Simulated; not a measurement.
Calculated core-electron binding energies for MgH2O2

Cell: a refined structure from the COD, its atoms then relaxed with PBE in this cell, repeated to a supercell; a hole's nearest image is 6.3 Å away.

Space group P-3m1 (No. 164); a = 3.1480, c = 4.7790 Å, γ = 120.00°.

```csv
site,Wyckoff,site symmetry,x,y,z
Mg1,1a,-3m.,0.0000,0.0000,0.0000
H9,2d,3m.,0.6666,0.3333,0.5780
O25,2d,3m.,0.6666,0.3333,0.7806
```

One atom of each set is listed; the run and its k-mesh use a cell of 40 atoms with edges of 6.30, 6.30, 9.56 Å.

Method: Kohn–Sham DFT, PBE, plane waves and PAW, scalar-relativistic, 420 eV cutoff, Γ-centred 4×4×2 k-points, fixed occupations.

Each value is a total-energy difference between the cell with one core hole and the ground state (ΔSCF), counted from the top of the valence band. The valence electrons get no spin in the cell with the hole, so they can't polarise against the unpaired core electron; that puts absolute values high, by some tenths of an eV and in some cases by about 1 eV. The periodic images are corrected with the calculated ε∞ = 2.62, 2.62, 2.62.

(1) What binding energies does the calculation give for Mg 1s, O 1s?

The program doubts some values: the potential far from the hole hasn't levelled off. Absolute PBE values can be off by an eV or more. Multiplets, satellites and widths aren't calculated.

## Answers

(1) 

```json
{"line": "Mg 1s", "atom": "1", "first shell": "6 O at 2.10 Å", "E_B (eV)": "1299.6"}
{"line": "O 1s", "atom": "25", "first shell": "1 H at 0.97 Å, 3 Mg at 2.10 Å", "E_B (eV)": "528.8"}
```

Cost: the run behind this (40 atoms in its input) needed 36 s on one thread of AMD EPYC 9R45 (Zen 5). Command: `dft run input.yaml --threads 1 --pin off --max-ram 3072MiB --backend cpu --events-out ev --progress --plain --runs-dir out`. The host was shared with other jobs. The program was a development build.
